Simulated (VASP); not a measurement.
# Settings for TiO₂: change of the density on joining parts

TiO₂, P4_2/mnm (no. 136), 6 atoms in the cell. PBE, change of the density when parts are joined; PAW potentials Ti_sv, O (PBE set). VASP 6.6.1.

Wanted: electrons moved within 0.01 per cell; change half way within 0.002 e/Å³.

Parts: the Ti atoms and the rest.

The series start from Cutoff ENCUT (eV): 500; k mesh: 4 × 4 × 7; PREC: Accurate. Each series keeps the choices made before it, and each single choice may use up half of a tolerance. Times cover all steps of a run.

## Cutoff ENCUT (eV)

| Cutoff ENCUT (eV) | Electrons moved (per cell) | Change half way, largest deviation (e/Å³) | Time (s) |
|---|---|---|---|
| 250 | 1.901 | 0.0112 | 24 |
| 300 | 1.867 | 0.0050 | 32 |
| 350 | 1.864 | 0.0010 | 32 |
| 400 | 1.862 | 0.0008 | 37 |
| 500 | 1.859 | 0.0014 | 60 |
| 600 | 1.860 | 0.0009 | 67 |
| 750 (reference) | 1.861 | 0.0000 | 95 |

Chosen: 600, the loosest value from which every tighter one stays within half of the tolerance.

## k mesh

| k mesh | Electrons moved (per cell) | Change half way, largest deviation (e/Å³) |
|---|---|---|
| 2 × 2 × 3 | 1.883 | 0.0155 |
| 3 × 3 × 4 | 1.860 | 0.0021 |
| 4 × 4 × 5 | 1.862 | 0.0020 |
| 4 × 4 × 7 | 1.860 | 0.0041 |
| 5 × 5 × 8 | 1.856 | 0.0006 |
| 7 × 7 × 10 | 1.859 | 0.0018 |
| 9 × 9 × 13 (reference) | 1.859 | 0.0000 |

Chosen: 9 × 9 × 13; the next looser run is off by more than half of the tolerance, so convergence isn't shown beyond this value.

## PREC

| PREC | Electrons moved (per cell) | Change half way, largest deviation (e/Å³) | Time (s) |
|---|---|---|---|
| Accurate | 1.859 | 0.0000 | 254 |
| Normal | 1.859 | 0.0000 | 140 |
| Single | 1.859 | 0.0000 | 206 |

Chosen: Normal, the fastest of those that stay within half of the tolerance.

## All choices together

| Input | Electrons moved (per cell) | Change half way, largest deviation (e/Å³) | Time (s) |
|---|---|---|---|
| program defaults but ENCUT = 400, k points 0.5 per Å apart (naive) | 1.866 | 0.0040 | 11 |
| chosen settings | 1.859 | 0.0009 | 140 |
| reference settings throughout | 1.861 | 0.0000 | 272 |

The chosen settings stay within the tolerance of the reference run, but the reference itself isn't shown to be converged in: k mesh.

Values of the reference run: Change half way: 0.1078, -0.0576, -0.0576 e/Å³.

## The input

INCAR.step1:
```
ALGO = Normal
EDIFF = 1E-6
ENCUT = 600
GGA = PE
ISMEAR = 0
KPAR = 4
LASPH = True
LCHARG = True
LMAXMIX = 4
LREAL = False
LWAVE = False
NBANDS = 33
NELM = 120
PREC = Normal
SIGMA = 0.02
```

INCAR.step2, as INCAR.step1 but for:
```
- NBANDS = 33
- SIGMA = 0.02
+ SIGMA = 0.05
```

KPOINTS:
```
Automatic mesh
0
Gamma
  9 9 13
  0 0 0
```

POSCAR.step1:
```
TiO2
1.0
    4.5998373239      0.0000000000      0.0000000000
    0.0000000000      4.5998373239      0.0000000000
    0.0000000000      0.0000000000      2.9592135600
Ti O
2 4
Direct
    0.0000000000      0.0000000000      0.5000000000
    0.5000000000      0.5000000000      0.0000000000
    0.3043213200      0.3043213200      0.5000000000
    0.1956786800      0.8043213200      0.0000000000
    0.8043213200      0.1956786800      0.0000000000
    0.6956786800      0.6956786800      0.5000000000
```

POSCAR.step2:
```
Ti
1.0
    4.5998373239      0.0000000000      0.0000000000
    0.0000000000      4.5998373239      0.0000000000
    0.0000000000      0.0000000000      2.9592135600
Ti
2
Direct
    0.0000000000      0.0000000000      0.5000000000
    0.5000000000      0.5000000000      0.0000000000
```

POSCAR.step3:
```
O
1.0
    4.5998373239      0.0000000000      0.0000000000
    0.0000000000      4.5998373239      0.0000000000
    0.0000000000      0.0000000000      2.9592135600
O
4
Direct
    0.3043213200      0.3043213200      0.5000000000
    0.1956786800      0.8043213200      0.0000000000
    0.8043213200      0.1956786800      0.0000000000
    0.6956786800      0.6956786800      0.5000000000
```

Commands (each step's output is kept before the next begins):
```
cat potpaw_PBE.64/Ti_sv/POTCAR potpaw_PBE.64/O/POTCAR > POTCAR
cp INCAR.step1 INCAR
cp POSCAR.step1 POSCAR
mpirun -np 4 vasp_std > vasp.out
cat potpaw_PBE.64/Ti_sv/POTCAR > POTCAR
rm WAVECAR CHGCAR CHG
cp INCAR.step2 INCAR
cp POSCAR.step2 POSCAR
mpirun -np 4 vasp_std > vasp.out
cat potpaw_PBE.64/O/POTCAR > POTCAR
rm WAVECAR CHGCAR CHG
cp POSCAR.step3 POSCAR
mpirun -np 4 vasp_std > vasp.out
```

Limits: the parts are computed at the places that they have in the crystal, without relaxing.

The chosen input took VASP 6.6.1 140 s on 4 cores (AMD EPYC 7R43 (Zen 3)), a shared host.

## An input that fails: ENCUT = 300 for the parts alone (steps 2 and 3), whose density grids then differ from the whole's

It ends without the result that was asked for.

Changes against the starting input:
```
(steps 2 and 3)
- ENCUT = 500
+ ENCUT = 300
```
